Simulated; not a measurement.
CaZrN2, ordered on the wurtzite lattice (P3m1) with 4 atoms a cell, relaxed with r2SCAN, was run under altered settings. All numbers are computed, without spin polarisation but where a row says otherwise.

```
Ca Zr N
1.0
     3.69999    0.00000    0.00000
    -1.84999    3.20428    0.00000
     0.00000    0.00000    5.66846
Ca Zr N
1 1 2
Cartesian
  0.0000 2.1362 -0.1175
  1.8500 1.0681 2.8634
  0.0000 2.1362 2.3837
  1.8500 1.0681 4.7902
```

The base run's other keys:
```yaml
kpoints:
  mp_grid: { grid: [6, 6, 2] }
hamiltonian:
  xc: hse06
scf:
  occupations: { method: fixed }
  n_extra_bands: 5
```

It takes 17 iterations with 1327 plane waves at 420 eV and 14 k points, and leaves a mean stress of -0.85 GPa. The gap over this mesh is 3.013 eV. It ran on 4 threads of Arm Neoverse V1 (shared host).

Outcomes, with energy and stress as changes against the base:
```tsv
setting	outcome	ΔF (meV/atom)	Δ mean stress (GPa)	gap on the mesh (eV)	iterations	wall time
scf.exx.ecutfock_ratio: 1	converged	+5.3	0.0	3.012	17	14 s
basis.ecutwfc: 120	converged, warned	+18031	+35.6	1.399	22	5.1 s
scf.n_extra_bands: 24	converged	0.0	0.0	3.013	17	18 s
```
A dash marks a value that wasn't obtained or can't be compared. Stress is positive in compression. The base took 16 s. The base's mesh is coarse for a hybrid, so its own values aren't converged.

- scf.exx.ecutfock_ratio: 1. The free energy moves by +5.3 meV an atom, the mean stress by 0.0 GPa and the gap on the mesh by 0.000 eV (to 3.012). The result is sensitive to this setting.
- basis.ecutwfc: 120. 197 plane waves in place of 1327. The free energy moves by +18031 meV an atom, the mean stress by +35.6 GPa and the gap on the mesh by -1.614 eV (to 1.399). The basis is too small: these are errors of the cutoff. Warned: cutoff below recommended, metallic iterate.

Within 1 meV an atom, 0.1 GPa and 0.005 eV of the base stay: scf.n_extra_bands: 24.

The stress of a hybrid is loosely converged in these runs.

The meshes of the hybrids are coarse, so their gaps aren't converged to the digits shown.
